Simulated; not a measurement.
## two structures of BePd: a comparison of enthalpies under pressure

Computed with an electronic-structure code through its Python package.

`transition_bepd.py`
```python
"""Enthalpies of two structures of BePd under pressure."""

import dft as az
import numpy as np
import pandas as pd


def nias(first, second, a):
    return (
        az.Lattice.from_parameters(a, a, 1.6 * a, alpha=90, beta=90, gamma=120)
        .space_group(194)
        .atom(first, (0, 0, 0))
        .atom(second, (1 / 3, 2 / 3, 0.25))
    )


def zincblende(A, B, a):
    return (
        az.Lattice.fcc(a)
        .space_group(216)
        .atom(A, (0, 0, 0))
        .atom(B, (0.25, 0.25, 0.25))
        .primitive()
    )


def solve(name, crystal, pressure=0.0):
    calc = crystal.calculation()
    calc = calc.basis(21 * az.Ha)
    calc = calc.functional("pbe")
    calc = calc.kpoints(spacing=0.3)
    calc = calc.occupations("gaussian", width=0.1)
    calc = calc.relax(force_tolerance=0.03, max_steps=40, cell=True, pressure=pressure)
    return calc.run(threads=1, pin="off")


def volume_per_atom(outcome):
    return abs(np.linalg.det(outcome.lattice.cell_ang)) / len(outcome.lattice.sites)


def main() -> None:
    phases = {}
    phases["NiAs"] = nias("Be", "Pd", 3.24)
    phases["zincblende"] = zincblende("Be", "Pd", 4.89)

    # enthalpy per atom at each pressure
    pressures = [0, 5, 10, 20]
    enthalpy, volume = {name: [] for name in phases}, {name: [] for name in phases}
    for p in pressures:
        for name, crystal in phases.items():
            o = solve(name, crystal, pressure=p)
            volume[name].append(volume_per_atom(o))
            enthalpy[name].append(o.report["energy_sigma0_ev"] / len(o.lattice.sites) + p * volume[name][-1] / 160.21766)
    gap = np.array(enthalpy["zincblende"]) - np.array(enthalpy["NiAs"])
    rows = [(p, va, vb, 1000 * d) for p, va, vb, d in zip(pressures, volume["NiAs"], volume["zincblende"], gap)]
    print(pd.DataFrame(rows, columns=["P (GPa)", "V NiAs (A^3/atom)", "V zincblende (A^3/atom)", "H(zincblende) - H(NiAs) (meV/atom)"]).round(4).to_string(index=False))
    crossings = [p0 - g0 * (p1 - p0) / (g1 - g0) for p0, p1, g0, g1 in zip(pressures, pressures[1:], gap, gap[1:]) if g0 * g1 < 0]
    print("crossing near", [round(float(p), 1) for p in crossings], "GPa") if crossings else print("no crossing in this range")


if __name__ == "__main__":
    main()
```

```console
$ python transition_bepd.py
 P (GPa)  V NiAs (A^3/atom)  V zincblende (A^3/atom)  H(zincblende) - H(NiAs) (meV/atom)
       0            12.0470                  15.5414                            683.3740
       5            11.6641                  14.7286                            785.3165
      10            11.3391                  14.0933                            875.9266
      20            10.8053                  13.1289                           1033.4434
no crossing in this range
```

Reading the output:
- At a fixed pressure a relaxation lowers the enthalpy F + PV, while F alone can rise.
- Only these two structures are compared, at zero temperature and with their symmetry kept; either may be hypothetical, and another phase may be lower than both. Differences under about 40 meV an atom lie within the error of mesh and functional.
- The cells are prototypes set up for this calculation and needn't exist.
- Wall time of the script: 110 s on 1 thread of Arm Neoverse V1, on a shared host, peak memory 0.49 GiB.
